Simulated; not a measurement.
# Property card for EuCl3

Method: DFT PBE, scalar-relativistic, plane waves, PAW.

Settings: cutoff 420 eV, Γ-centred mesh 10×10×10 on the computed 4-atom cell, Gaussian smearing of 0.10 eV; collinear spin from starting moments 7.3 -0.2 -0.2 -0.2 μB.

The structure is relaxed at this level of theory with its symmetry kept, and needn't be the ground state of this composition.

Space group Pm-3m (No. 221). a = 4.516 Å, b = 4.516 Å, c = 4.516 Å, α = 90.00°, β = 90.00°, γ = 90.00°
| atom | site | symmetry | x | y | z |
| --- | --- | --- | --- | --- | --- |
| Eu | 1a | m-3m | 0.0000 | 0.0000 | 0.0000 |
| Cl | 3c | 4/mm.m | 0.0000 | 0.5000 | 0.5000 |

Task: Formation energy from the elements' standard states (uncorrected)?

Result: -1.592 eV/atom.

Task: Kohn–Sham band gap?

Result: none (metal).

Task: Density of states at the Fermi level?

Result: 9.5 states/eV per cell.

Task: Orbital (Löwdin) character within 0.5 eV of the Fermi level?

Result: Eu 4f 68 %, Cl 3p 31 %.

Task: Bader charge by site (e)?

Result: Eu (1 in the cell) 1.82, Cl (3 in the cell) -0.61.

Task: Total moment?

Result: 6.00 μB per cell.

Task: Moment by site (μB)?

Result: Eu1 6.60, Cl2 -0.22, Cl3 -0.22, Cl4 -0.22.

Spin-orbit coupling is left out, which matters for the bands of heavy elements.

Only this magnetic start was tried.

The cell was found from a structure generator's guess, not taken from experiment. The 4f shell has no Hubbard U here. Löwdin shares on free-atom orbitals overweight diffuse shells.

Timing: of two of the runs behind this (inputs of 4 atoms), the shorter needed 91 s of wall time and the longer 2.4 min, on one thread of Arm Neoverse N1. For example: PBE cell relaxation, 2.4 min. Launch command: `dft run input.yaml --threads 1 --pin off --max-ram 2048MiB --backend cpu --events-out ev --progress --plain --runs-dir out`. The hosts were shared, and the program was a development build.
